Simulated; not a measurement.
The calculation used DFT PBE, scalar-relativistic, plane waves, PAW. All cells share a 420 eV cutoff and Γ-centred k meshes spaced at most about 0.3 Å⁻¹ (2π included). No spin polarisation.

Temperature and zero-point effects are left out.

Two forms of Cd₄Se₃S were relaxed alike.

A.

Space group I-42m (No. 121). a = 6.129 Å, b = 6.129 Å, c = 12.251 Å, α = 90.00°, β = 90.00°, γ = 90.00°
| atom | site | symmetry | x | y | z |
| --- | --- | --- | --- | --- | --- |
| Cd | 8i | ..m | 0.7426 | 0.7426 | 0.3780 |
| Se | 2b | -42m | 0.5000 | 0.5000 | 0.0000 |
| Se | 4d | -4.. | 0.5000 | 0.0000 | 0.2500 |
| S | 2a | -42m | 0.0000 | 0.0000 | 0.0000 |

B.

Space group P-43m (No. 215). a = 6.128 Å, b = 6.128 Å, c = 6.128 Å, α = 90.00°, β = 90.00°, γ = 90.00°
```csv
atom,site,symmetry,x,y,z
Cd,4e,.3m,0.7561,0.7561,0.2439
Se,3c,-42.m,0.0000,0.5000,0.5000
S,1a,-43m,0.0000,0.0000,0.0000
```

Problem. Which placement of the atoms is lower in energy, and by how much?

Solution. They are level within the accuracy (1 meV/atom apart, with A the lower in these runs). The two share one framework of sites and differ in which element sits where. A has Se and S ordered on zinc blende sites, space group I-42m (No. 121), 28.8 Å³/atom and a gap of 0.61 eV on its mesh; B has Se and S ordered on zinc blende sites, space group P-43m (No. 215), 28.8 Å³/atom and a gap of 0.60 eV. Counting S or Se atoms around Cd (for each partner element, those within 1.25 times its shortest distance or 1.15 times the sum of covalent radii, where it is the nearest in units of that sum or under 1.3), A and B both have Cd 4. In A, Cd is surrounded by 1 S at 2.58 Å and 3 Se at 2.68–2.69 Å; Se on a site of symmetry -42m is surrounded by 4 Cd at 2.69 Å; around S lie 4 Cd at 2.58 Å; 1 more site not described. In B, Cd has 1 S at 2.59 Å and 3 Se at 2.68 Å; around Se lie 4 Cd at 2.68 Å; S has 4 Cd at 2.59 Å. Both come from invented guesses. Shaken at random and relaxed again, B came back.

Kohn–Sham gaps at this level usually fall short of measured ones. Cells without such a test can be saddle points.
